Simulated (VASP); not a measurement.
# Bi6Te7Se2 (Cm) in VASP: further runs, part 2 of 2

VASP 6.6.1. Earlier steps stand in the parts before.

**3. Relaxation of cell and atoms, PBE**

This run uses another cell than the first one, of 35.51 Å³/atom, 1.089 times its volume.

Contents of INCAR:

```
PREC = Accurate ; ENCUT = 600
EDIFF = 1E-7 ; ISMEAR = 0
SIGMA = 0.03 ; LREAL = False
LASPH = True ; NELM = 80
ALGO = Normal ; ISIF = 3
LWAVE = False ; LCHARG = False
GGA = PE ; IBRION = 2
NSW = 90 ; EDIFFG = -0.005
KPAR = 4
```

Contents of KPOINTS:

```
Automatic mesh
0
Gamma
  4 4 4
```

Contents of POSCAR:

```
Bi6Te7Se2                               
1.0
    6.5800392909     -3.7989874568      0.0086504463
   -0.0005776510     -7.5989754243      0.0043252232
    2.1839200484     -1.2608868261    -10.6484866226
  Bi              Se              Te            
     6     2     7
Direct
     0.0551876847427759    0.6666666699999765    0.8138212911942819
     0.7287325093095877    0.3404597974763084    0.8129359622724078
     0.4025256467858719    0.9928735325237074    0.8129359622724038
     0.2705099795691937    0.6666666699999818    0.1904856089125161
     0.9300416521684524    0.3460098532360248    0.1899056812983259
     0.6093848454043741    0.9873234767640283    0.1899056812983358
     0.6627906666327954    0.6666666699999980    0.0019743492592698
     0.8972935401106681    0.6666666699999823    0.3297319491290134
     0.3367383016619164    0.3290854219176982    0.0021936336207341
     0.9991570635795940    0.0042479080823107    0.0021936336207355
     0.5490771988658235    0.3269675311307529    0.3534110280252362
     0.2093780699965239    0.0063657988692776    0.3534110280252523
     0.4426013451178678    0.6666666699999978    0.6487835800744962
     0.1220425409759713    0.3291630741026106    0.6491553054984902
     0.7845389550785766    0.0041702558973443    0.6491553054985012
```

Potentials or basis: VASP PAW PBE potentials, release 64 (Bi_d, Se, Te).

Command:

```sh
$ cat potpaw_PBE.64/Bi_d/POTCAR potpaw_PBE.64/Se/POTCAR potpaw_PBE.64/Te/POTCAR > POTCAR
$ mpirun -np 4 vasp_std > vasp.out
```

OUTCAR:

```text
PREC = Accurate
   ENCUT = 600
   EDIFF = 1E-7
   ISMEAR = 0
   LREAL = False
   LASPH = True
   NELM = 80
   ISIF = 3
   GGA = PE
   IBRION = 2
   NSW = 90
   EDIFFG = -0.005

 ion  position               nearest neighbor table
   1  0.055  0.667  0.814-  15 3.07  14 3.07  13 3.08   7 3.21  10 3.28   9 3.28
   2  0.729  0.340  0.813-  14 3.08  13 3.08  15 3.09   7 3.18  10 3.24   9 3.25
   3  0.403  0.993  0.813-  15 3.08  13 3.08  14 3.09   7 3.18   9 3.24  10 3.25
   4  0.271  0.667  0.190-   8 2.90  12 3.09  11 3.09   7 3.21  10 3.24   9 3.24
   5  0.930  0.346  0.190-   8 2.90  12 3.09  11 3.10   7 3.18   9 3.25  10 3.26
   6  0.609  0.987  0.190-   8 2.90  11 3.09  12 3.10   7 3.18  10 3.25   9 3.26
   7  0.663  0.667  0.002-   6 3.18   5 3.18   3 3.18   2 3.18   1 3.21   4 3.21
   8  0.897  0.667  0.330-   4 2.90   6 2.90   5 2.90
   9  0.337  0.329  0.002-   4 3.24   3 3.24   5 3.25   2 3.25   6 3.26   1 3.28
  10  0.999  0.004  0.002-   4 3.24   2 3.24   6 3.25   3 3.25   5 3.26   1 3.28
  11  0.549  0.327  0.353-   4 3.09   6 3.09   5 3.10
  12  0.209  0.006  0.353-   4 3.09   5 3.09   6 3.10
  13  0.443  0.667  0.649-   3 3.08   2 3.08   1 3.08
  14  0.122  0.329  0.649-   1 3.07   2 3.08   3 3.09
  15  0.785  0.004  0.649-   1 3.07   3 3.08   2 3.09

  LATTYP: Found a base centered monoclinic cell.
 ALAT       =     7.5979798366
 B/A-ratio  =     1.7323537906
 C/A-ratio  =     1.4402534249
 COS(beta)  =    -0.2293379086

  Lattice vectors:

 A1 = (  -6.5806169419,  -3.7999879675,  -0.0043252231)
 A2 = (   0.0005776510,   7.5989754243,  -0.0043252232)
 A3 = (   2.1839200484,  -1.2608868261, -10.6484866226)

Analysis of symmetry for initial positions (statically):
=====================================================================
 Subroutine PRICEL returns:
 Original cell was already a primitive cell.

 Routine SETGRP: Setting up the symmetry group for a
 base centered monoclinic supercell.

 Subroutine GETGRP returns: Found  2 space group operations
 (whereof  1 operations were pure point group operations)
 out of a pool of  4 trial point group operations.
[... 188 lines left out ...]
  ext. energy  EPLUGINS =         0.00000000
  ---------------------------------------------------
  free energy    TOTEN  =       -56.33409709 eV

  energy without entropy =      -56.33409709  energy(sigma->0) =      -56.33409709

------------------------ aborting loop because EDIFF is reached ----------------------------------------

  FORCE on cell =-STRESS in cart. coord.  units (eV):
  Direction    XX          YY          ZZ          XY          YZ          ZX
  --------------------------------------------------------------------------------------
  -------------------------------------------------------------------------------------
  Total        0.0771589      0.0789972      0.0947130      0.0015920     -0.0015303      0.0026505
  in kB        0.2321075      0.2376373      0.2849131      0.0047890     -0.0046033      0.0079732
  external PRESSURE =       0.2515527 kB  Pullay stress =       0.0000000 kB
[... 128 lines left out ...]
  FREE ENERGIE OF THE ION-ELECTRON SYSTEM (eV)
  ---------------------------------------------------
  free  energy   TOTEN  =       -56.3341314725 eV

  energy  without entropy=      -56.3341314725  energy(sigma->0) =      -56.33413147

[... ionic steps 4 to 16 ...]

--------------------------------------- Ionic step       17  -------------------------------------------

 number of electron     144.0000002 magnetization

------------------------ aborting loop because EDIFF is reached ----------------------------------------
[... 93 lines left out ...]
--------------------------------------- Ionic step       19  -------------------------------------------

 number of electron     144.0000002 magnetization

 Free energy of the ion-electron system (eV)
  ---------------------------------------------------
  ext. energy  EPLUGINS =         0.00000000
  ---------------------------------------------------
  free energy    TOTEN  =       -56.33483496 eV

  energy without entropy =      -56.33483496  energy(sigma->0) =      -56.33483496

 E-fermi :   4.7767     XC(G=0):  -8.8906

 val. band max:        4.6398187956   @ k =   0.0000   0.0000   0.0000
 cond. band min:       5.1822844671   @ k =   0.0000   0.0000   0.0000
 fundamental gap:      0.5424656716
 Fermi energy:         4.7767294139

 k-point     1 :       0.0000    0.0000    0.0000
  band No.  band energies     occupation
      1     -18.2417      2.00000
      2     -18.2368      2.00000
      3     -18.2341      2.00000
      4     -18.2305      2.00000
      5     -18.2292      2.00000
      6     -18.2289      2.00000
[... 2077 lines left out ...]
     83       7.4049      0.00000
     84       7.6456      0.00000
 [bands above 84 left out]

------------------------ aborting loop because EDIFF is reached ----------------------------------------

  FORCE on cell =-STRESS in cart. coord.  units (eV):
  Direction    XX          YY          ZZ          XY          YZ          ZX
  --------------------------------------------------------------------------------------
  -------------------------------------------------------------------------------------
  Total       -0.0065188     -0.0189095     -0.0003881     -0.0107306     -0.0134644      0.0233211
  in kB       -0.0194955     -0.0565519     -0.0011605     -0.0320917     -0.0402676      0.0697455
  external PRESSURE =      -0.0257360 kB  Pullay stress =       0.0000000 kB
[... 30 lines left out ...]
  FREE ENERGIE OF THE ION-ELECTRON SYSTEM (eV)
  ---------------------------------------------------
  free  energy   TOTEN  =       -56.3348349611 eV

  energy  without entropy=      -56.3348349611  energy(sigma->0) =      -56.33483496

 reached required accuracy - stopping structural energy minimisation
```

CONTCAR:

```text
Bi6Te7Se2
   1.00000000000000
     6.5796840945475390   -3.7987823840906749    0.0107938153087301
    -0.0007470012090454   -7.5988586020481801    0.0053969077100862
     2.1812664038882161   -1.2593547437145205  -10.7107525866323137
  Bi              Se              Te
     6     2     7
Direct
     0.0545265998368655    0.6666666699999766    0.8147900897696879
[... 20 lines left out ...]
  0.00000000E+00  0.00000000E+00  0.00000000E+00
  0.00000000E+00  0.00000000E+00  0.00000000E+00
  0.00000000E+00  0.00000000E+00  0.00000000E+00
  0.00000000E+00  0.00000000E+00  0.00000000E+00
  0.00000000E+00  0.00000000E+00  0.00000000E+00
  0.00000000E+00  0.00000000E+00  0.00000000E+00
  0.00000000E+00  0.00000000E+00  0.00000000E+00
  0.00000000E+00  0.00000000E+00  0.00000000E+00
  0.00000000E+00  0.00000000E+00  0.00000000E+00
  0.00000000E+00  0.00000000E+00  0.00000000E+00
```

It took 74 min on 4 MPI ranks of Intel Xeon 6975P-C (Granite Rapids), shared host; peak memory 1.6 GiB.

Results:

- Free energy: -56.3348 eV
- Relaxed volume: 35.72 Å³/atom
- Relaxed cell: a = 7.598 Å, b = 7.599 Å, c = 11.003 Å, α = 83.47°, β = 76.85°, γ = 60.01°
- Space group after relaxing (to 0.05 Å): Cm (No. 8)
- Energy gained by relaxing: 0.0 meV/atom
- Ionic steps: 19
- Pressure after relaxing: 0.0 GPa
- Largest force after relaxing: 0.005 eV/Å
- Band gap on the k mesh: 0.54 eV, direct

Forces in eV/Å, atoms in the order of the input:
```
Bi   0.000  0.000 -0.005
Bi  -0.001  0.002 -0.004
Bi  -0.002  0.000 -0.004
Bi   0.001 -0.001  0.001
Bi   0.001  0.003  0.001
Bi  -0.002 -0.003  0.001
Se   0.000  0.000 -0.001
Se  -0.003  0.002  0.002
Te   0.001  0.001 -0.002
Te   0.000 -0.001 -0.002
Te  -0.001 -0.003  0.002
Te   0.002  0.002  0.002
Te   0.002 -0.001  0.000
Te  -0.001 -0.003  0.003
Te   0.002  0.002  0.003
```

The path:
| step | energy change (eV) | largest force (eV/Å) | pressure (GPa) | volume (Å³) |
| --- | --- | --- | --- | --- |
| 1 | 0.0000 | 0.0077 | 0.03 | 532.61 |
| 2 | 0.0000 | 0.0105 | -0.01 | 533.04 |
| 3 | 0.0000 | 0.0095 | 0.00 | 532.96 |
| 4 | -0.0001 | 0.0084 | 0.00 | 533.01 |
| 5 | -0.0001 | 0.0073 | 0.00 | 533.15 |
| 6 | -0.0002 | 0.0163 | 0.00 | 533.43 |
| 7 | -0.0002 | 0.0153 | 0.00 | 533.49 |
| 8 | -0.0003 | 0.0127 | 0.00 | 533.65 |
| 9 | -0.0004 | 0.0115 | -0.01 | 533.99 |
| 10 | -0.0005 | 0.0162 | -0.03 | 534.66 |
| 11 | -0.0005 | 0.0153 | -0.02 | 534.66 |
| 12 | -0.0005 | 0.0125 | 0.00 | 534.66 |
| 13 | -0.0006 | 0.0114 | 0.01 | 534.67 |
| 14 | -0.0006 | 0.0103 | 0.01 | 534.75 |
| 15 | -0.0006 | 0.0074 | 0.01 | 535.00 |
| 16 | -0.0007 | 0.0070 | 0.00 | 535.51 |
| 17 | -0.0007 | 0.0076 | 0.00 | 535.57 |
| 18 | -0.0007 | 0.0055 | 0.00 | 535.67 |
| 19 | -0.0007 | 0.0047 | 0.00 | 535.73 |

Final structure:
```yaml
crystal:
  lattice:
    - [6.57968, -3.79878, 0.01079]
    - [-0.00075, -7.59886, 0.00540]
    - [2.18127, -1.25935, -10.71075]
  atoms:
    - { symbol: Bi, position: [0.05453, 0.66667, 0.81479] }
    - { symbol: Bi, position: [0.72809, 0.34070, 0.81405] }
    - { symbol: Bi, position: [0.40212, 0.99263, 0.81405] }
    - { symbol: Bi, position: [0.27141, 0.66667, 0.18939] }
    - { symbol: Bi, position: [0.93056, 0.34610, 0.18882] }
    - { symbol: Bi, position: [0.60999, 0.98723, 0.18882] }
    - { symbol: Se, position: [0.66285, 0.66667, 0.00197] }
    - { symbol: Se, position: [0.89851, 0.66667, 0.32775] }
    - { symbol: Te, position: [0.33656, 0.32926, 0.00212] }
    - { symbol: Te, position: [0.99915, 0.00407, 0.00212] }
    - { symbol: Te, position: [0.55021, 0.32664, 0.35135] }
    - { symbol: Te, position: [0.21018, 0.00670, 0.35135] }
    - { symbol: Te, position: [0.44126, 0.66667, 0.65081] }
    - { symbol: Te, position: [0.12132, 0.32861, 0.65130] }
    - { symbol: Te, position: [0.78326, 0.00473, 0.65130] }
```

Caveat: spin-orbit coupling is left out, which as a rule narrows the gap of such compounds by several tenths of an eV; this functional lacks dispersion, which binds the layers, so the pressure and a relaxed spacing across them are unreliable.
